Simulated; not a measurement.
KP2PtRh: reading a single point

```xyz
5
Lattice="0.0534 3.9420 0.0005 3.9505 0.0534 -0.0326 2.0564 1.9968 -6.4104" Properties=species:S:1:pos:R:3 pbc="T T T"
K     2.0143    1.9482   -6.2464
Pt    2.0334    3.9944   -3.1172
Rh    3.9684    2.0603   -3.0922
P     1.9481    2.0063   -1.7410
P     4.1252    3.8815   -4.6297
```

Single point with PBEsol, no spin polarisation. Cutoff 420 eV, PAW datasets, 5×5×3 (shifted by 0.5, 0.5, 0 steps) k mesh, cold filling (width 0.183 eV).

Q: Is it stable against the elements?

A: -0.51 eV an atom against the elements' usual phases (free molecules for gases, crystals otherwise, with no correction for O₂ or N₂), so it is bound against them; other compounds may still compete. Relaxing would lower it.

Q: What does the stress say?

A: The pressure is -5.4 GPa (compression positive), so with the atoms held at these fractions the cell would first shrink; the forces are large, so a full relaxation may end otherwise. The principal stresses -7.3, -6.1, -2.8 GPa differ, so its shape would change too.

Q: What happens at the Fermi level?

A: It is a metal, with about 3.5 states/eV a cell as the mean within 0.25 eV of the Fermi level, mostly P p (43 %), Rh d (27 %) and Pt d (17 %).

Q: Where is the largest force?

A: The largest is on P5: 2.02 eV/Å, components (-0.58, 0.49, 1.87). It makes 68° with the line to a nearest neighbour, Pt2 at 2.38 Å.

Origin: a cell with a point defect, so it need not be a known compound. Caveats: many states at the Fermi level without spin polarisation, so a magnetic state may lie lower; the k mesh is coarse if the cell is a metal; atoms or cell far from equilibrium; wide smearing.

The run behind this (5 atoms in its input) took 17 s on 2 threads of Arm Neoverse N1, with a peak memory of 0.41 GiB. Launch command: `dft run input.yaml --threads 2 --pin off --max-ram 2560MiB --backend cpu --events-out ev --progress --plain --runs-dir out`. The host was shared with other jobs. The program was a development build.
